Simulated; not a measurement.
Input

```yaml
crystal:
  lattice:
    - [4.6013907618, 0.0, 0.0]
    - [-2.3006953809, 3.9849212924, 0.0]
    - [0.0, 0.0, 2.6443074815]
  atoms:
    - { symbol: Si, position: [1.0, 1.0, 0.0] }
    - { symbol: Si, position: [0.3333333333, 0.6666666667, 0.5] }
    - { symbol: Si, position: [0.6666666667, 0.3333333333, 0.5] }
hamiltonian:
  xc: pbesol
  pseudopotentials:
    kind: paw
    paw:
      Si: "pseudopotentials/Si.paw"
basis:
  ecutwfc: 420
  fft_grid_basis: typed
kpoints:
  mp_grid: { grid: [9, 9, 14], shift: [0, 0, 0] }
magnetization:
  spin_polarized: false
scf:
  occupations: { method: fermi_dirac, width: 0.1 }
  lower_state_search: "off"
output:
  stress: true
  write_density: true
  write_potential: true
  elf: true
  volumetric_format: npy
```

and its output:

```
Warning: the record states the generating functional pbe (its physics header spells it `PBE`), which answers neither for hamiltonian.xc's functional nor for the pbesol family's — results may be inconsistent (PPs are generated against a specific XC)
Engine: dft, aarch64-unknown-linux-gnu
Pseudopotentials: kind: paw
Pseudopotential: Si, paw, valence charge 4, recommended cutoff 420 eV (normal) 
Functional definition: PBEsol
  exchange = pbesol_x
  correlation = pbesol_c
Crystal: 3 atoms, lattice volume = 48.486 Å³
Basis set: ecut = 420 eV, 939 PW (Γ)
Bands: 10, of which v1, the nominal top of the filled ones, is band 6 counted from 1 (5 counted from 0)
Symmetry: 24 space group operations
Space group: P6/mmm (ITA 191), of the structure as read, at distance tolerance 3.6e-5 Å
k-points: 96 of 1134
Non-local potential: Si, projectors of the file, l = 0: 2, l = 1: 2, l = 2: 2
PAW form: soft (Blöchl's): semilocal exchange-correlation on the pseudo side does not see the compensation charge
PAW frozen core: Si, regenerated for the run's functional, and the local potential with it (the file was generated under x = pbe(κ = 0.804, μ = 0.2195149727645171), c = pbe(β = 0.06672455060314922))
PAW one-centre angular grid: Si, 110 points (default); XC on 64 Gauss nodes
Initial density: superposition of atomic densities (neutral atoms: chi_scale 0, normalization atom), corrected by the library's trained network
Initial wavefunctions: pseudopotential atomic-orbital guess
Functional: x = pbesol(κ = 0.804, μ = 0.12345679012345678), c = pbesol(β = 0.046)
SCF iter   1: F=—  HF=-1863.214904 eV  |F-HF|=—  |Δ(HF+E_count)|=         —  Δρ=1.57e-3  dr2=5.53e-4  ethr=1.77e-3  ⟨swp⟩=5.2  Hψ=6711  notcnv=0
SCF iter   2: F=—  HF=-1863.215194 eV  |F-HF|=—  |Δ(HF+E_count)|=   2.90e-4  Δρ=9.19e-4  dr2=2.14e-4  ethr=4.61e-6  ⟨swp⟩=2.1  Hψ=1967  notcnv=0
SCF iter   3: F=—  HF=-1863.215239 eV  |F-HF|=—  |Δ(HF+E_count)|=   4.55e-5  Δρ=5.82e-5  dr2=2.21e-6  ethr=1.79e-6  ⟨swp⟩=2.0  Hψ=1555  notcnv=0
SCF iter   4: F=—  HF=-1863.215244 eV  |F-HF|=—  |Δ(HF+E_count)|=   4.12e-6  Δρ=1.60e-5  dr2=5.11e-8  ethr=1.84e-8  ⟨swp⟩=2.3  Hψ=1467  notcnv=0
iter 5 did not close the SCF: its close was put off for the readings that it lacked (scf_convergence_deferred on its scf_iter line)
SCF iter   5: F=-1863.215244 eV  HF=-1863.215244 eV  |F-HF|=7.84e-10  |Δ(HF+E_count)|=   7.84e-8  Δρ=1.58e-6  dr2=6.83e-10  ethr=4.26e-10  ⟨swp⟩=2.5  Hψ=1565  notcnv=0
SCF iter   6: F=-1863.215244 eV  HF=-1863.215244 eV  |F-HF|=1.41e-11  |Δ(HF+E_count)|=  8.73e-10  Δρ=3.82e-7  dr2=5.21e-11  ethr=5.69e-12  ⟨swp⟩=4.1  Hψ=4568  notcnv=0
SCF 1 converged in 6 iterations: F = -1863.215244 eV  dr2 = 5.21e-11
SCF converged after 6 iterations
Free energy (F): -1863.215244 eV
Harris-Foulkes:  -1863.215244 eV  (|F-HF|=1.41e-11)
Internal energy: -1863.174888 eV  (E = F + TS)
E sigma→0 (E₀):  -1863.195066 eV
Entropy (-TS):   -0.040356 eV (-13.452 meV/atom)
Fermi energy:    9.112829 eV
--- Per-component energies (eV) ---
  E_band       = 45.933242
  E_kinetic    = 117.072027
  E_local      = -5.516229  (includes V_loc(G=0)·N_el)
  E_nonlocal   = 75.965143
  E_hartree    = 2.220842
  E_xc         = -164.403031
  E_vxc        = -140.785373  (∫ρ·V_xc dr)
  E_paw        = -1494.494390  (= ΣΔE_a)
  E_vpaw       = -5.244030  (= ΣTr[D̂ρ^β])
  E_aug_tail   = 0.000021  (compensation charges beyond the density's cutoff)
  E_ewald      = -394.113952
  E_core_change = 0.094682  (= ΣΔE_core)
  E_smearing   = -0.040356  (= −TS)
  E_closure    = 0.000000  (closes the sum)
  Σ components = -1863.215244   (vs F -1863.215244, Δ=0.00e0)
--- Stress (GPa, compression-positive) ---
       -9.707434       0.000000       0.000000
        0.000000      -9.707434       0.000000
        0.000000       0.000000      -7.997205
  P = ⅓ Tr σ = -9.1374 GPa (-91.374 kbar)
--- Band table (eV; the first three rows and the last of 96) ---
  k-point 0: bands = ["-4.2698", "3.6476", "3.8471", "5.1342", "5.1342", "5.2185", "5.2185", "14.7092", "16.4050", "18.6544"]
  k-point 1: bands = ["-4.1643", "3.7492", "3.9502", "5.2300", "5.2300", "5.3195", "5.3195", "12.8452", "18.2500", "18.5709"]
  k-point 2: bands = ["-3.8482", "4.0525", "4.2587", "5.5158", "5.5158", "5.6227", "5.6227", "10.4747", "16.8347", "17.4371"]
  k-point 95: bands = ["3.2565", "3.2565", "3.6049", "3.8772", "4.4067", "4.4067", "10.6107", "12.1229", "12.1229", "12.7104"]
```

Time and hardware: the PBEsol equation of state behind this (3 atoms in its input) needed 2.4 s (wall time) on 2 threads of Arm Neoverse V1. The host was shared with other jobs. The program was a development build.
